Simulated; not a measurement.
Computed with DFT PBE, scalar-relativistic, plane waves, PAW. Cutoff 420 eV, Γ-centred meshes of about 0.25 Å⁻¹ or finer for metals and 0.3 Å⁻¹ for insulators (2π included), Gaussian smearing. No spin polarisation.

This relaxed Ta₅Ti₃ cell comes from a structure search over trial cells.

```yaml
crystal:
  lattice:
    - [1.66220, -2.31762, 0.00000]
    - [1.66220, 2.31762, 0.00000]
    - [0.00000, 0.00000, 18.59989]
  atoms:
    - { symbol: Ti, position: [0.00000, 0.00000, 0.50000] }
    - { symbol: Ti, position: [0.50000, 0.50000, 0.62283] }
    - { symbol: Ti, position: [0.50000, 0.50000, 0.37717] }
    - { symbol: Ta, position: [0.00000, 0.00000, 0.74655] }
    - { symbol: Ta, position: [0.00000, 0.00000, 0.25345] }
    - { symbol: Ta, position: [0.50000, 0.50000, 0.12688] }
    - { symbol: Ta, position: [0.00000, 0.00000, 0.00000] }
    - { symbol: Ta, position: [0.50000, 0.50000, 0.87312] }
```

Wave vectors count in units of this cell's reciprocal vectors.

Q: Is this structure dynamically stable, and if not, what does it turn into?

A: No. The phonons at Γ go imaginary, to 151i cm⁻¹ at q = (0.00, 0.00, 0.00). (Phonon run: 12×12×2 k mesh, Gaussian smearing of 0.10 eV.) With atoms moved at random and symmetry off, it falls by 22 meV/atom into Amm2 (No. 38). Conventional cell: a = 18.283 Å, b = 3.309 Å, c = 4.743 Å. Ti on a site of symmetry mm2 is surrounded by 10 Ti at 2.81–2.90 Å, 2 Ti at 3.31 Å and 2 Ti at 3.63 Å; Ti on a site of symmetry m is surrounded by 7 Ti at 2.81–2.90 Å, 3 Ta at 2.82–2.97 Å, 2 Ti at 3.31 Å, 1 Ta at 3.58 Å and 1 Ti at 3.63 Å; Ta on a site of symmetry m is surrounded by 3 Ti at 2.82–2.97 Å, 6 Ta at 2.87–2.89 Å, 4 Ta at 3.31–3.33 Å and 1 Ti at 3.58 Å; Ta on a second site of symmetry m is surrounded by 8 Ta at 2.87–2.89 Å and 6 Ta at 3.31–3.34 Å; 1 more site not described.

Space group Amm2 (No. 38). a = 18.283 Å, b = 3.309 Å, c = 4.743 Å, α = 90.00°, β = 90.00°, γ = 90.00°
```csv
atom,site,symmetry,x,y,z
Ti,2a,mm2,0.0000,0.5000,0.5366
Ti,4c,.m.,0.1215,0.5000,0.9311
Ta,4c,.m.,0.2441,0.5000,0.5202
Ta,4c,.m.,0.6279,0.5000,0.0198
Ta,2b,mm2,0.5000,0.5000,0.5231
```

These runs have no spin–orbit coupling, which can matter for Ta. The cell is a metal run without spin; a magnetic state may lie lower. Phonons of metals hang on the k mesh and the smearing.

Wall time of the runs, where recorded: PBE cell relaxation (8 atoms), 3.6 min on one thread; PBE phonon run, 6.8 min on 3 threads. They ran on Intel Xeon Platinum 8259CL (Skylake/Cascade Lake). Launch command of the longer: `dft run input.yaml --threads 3 --pin off --max-ram 7680MiB --backend cpu --events-out ev --progress --plain --runs-dir out`. The times give a sense of scale, and aren't a controlled comparison. The hosts were shared with other jobs. The program was a development build.
